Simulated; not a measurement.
System: NaMoS$_{2}$, 4 atoms in the cell.

Method: development build, PBE+U, plane waves, PAW datasets (generated hard set).

Cutoff 700 eV; k-mesh 3×3×3 Γ-centred; Fermi–Dirac smearing of 0.15 eV; starting moments Mo1 3 μB; U(eff) = 3 eV on Mo d (Dudarev, default projectors).

```xyz
4
Lattice="2.0150 -1.0989 6.4228 0.0685 2.1719 6.3979 -1.8450 -1.0799 6.3753" Properties=species:S:1:pos:R:3:forces:R:3 pbc="T T T" pressure_GPa=2.87
Mo   -0.6729   -0.3355    9.3916   -0.0378    0.6669   -0.6388
Na   -0.6717   -0.3079   18.7983    0.0602    0.0755    0.3458
S    -0.6213   -0.3160   14.5212    0.3084   -0.1099   -0.7838
S    -0.7482   -0.2261    4.1936   -0.3308   -0.6324    1.0768
```

Forces are in eV/Å.

```
Largest force        : 1.292 eV/Å on S4
Smearing term TS     : 0.2 meV/atom
Net moment           : 3.00 μB
Gap on the mesh      : 2.32 eV
Valence electrons    : 35
Irreducible k-points : 14
CPU time             : roughly 28 core-seconds on a shared host
```

The stress includes the program's correction for the finite plane-wave basis.

A gap read on the mesh is an upper bound of this method's gap, since the mesh can miss a band edge. The cell is a model and need not be the structure known for this compound. The k-mesh is modest, so these values aren't fully converged in k. Spin–orbit coupling is left out; with heavy elements it can shift the gap and split levels by tenths of an eV. With open shells the self-consistent state may not be the lowest one. Semilocal functionals give gaps that mostly lie well below measured ones.
